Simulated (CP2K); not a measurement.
The system is PtS.

```
Pt S
1.0
     3.77249    0.00000    0.00000
     1.88624    3.26707    0.00000
     1.88624    1.08902    3.08022
Pt S
1 1
Direct
  0.50000 0.50000 0.50000
  0.00000 0.00000 0.00000
```

The cell comes from a database or a generator and needn't be the stable form of this composition.

Program: CP2K 2026.2. Alike in all runs: potentials or basis POTENTIAL_UZH Pt GTH-PBE-q18, S GTH-PBE-q6; TZVP-MOLOPT-PBE-GTH basis; no spin polarisation; cell as given; k mesh 9 × 9 × 9; smearing fermi-dirac 0.05 eV.

**Question.** Order these runs on this cell by their pressure, lowest first.
A. level BLYP
B. level PBE
C. level r2SCAN; points a segment of the path (NPOINTS) 8; bands added on the path 2
D. level RPBE
E. level PBEsol; points a segment of the path (NPOINTS) 8; bands added on the path 2

**Answer.** E (-21.3 GPa), C (-18.5 GPa), B (-16.1 GPa), D (-13.6 GPa), A (-8.2 GPa).

Caveats: the basis of atomic orbitals isn't converged, which shifts pressures, moduli and gaps; the potentials were made for another functional, which shifts forces and pressure (some runs).

Not every run made on this cell is shown here.

Wall-clock times with 2 atoms in the input: BLYP single point, 30 s; RPBE single point, 31 s; PBE single point, 31 s; PBEsol band structure, 31 s; r2SCAN band structure, 74 s. They ran on one thread of Arm Neoverse V1. The times give a sense of scale, and aren't a controlled comparison. The hosts were shared with other jobs.
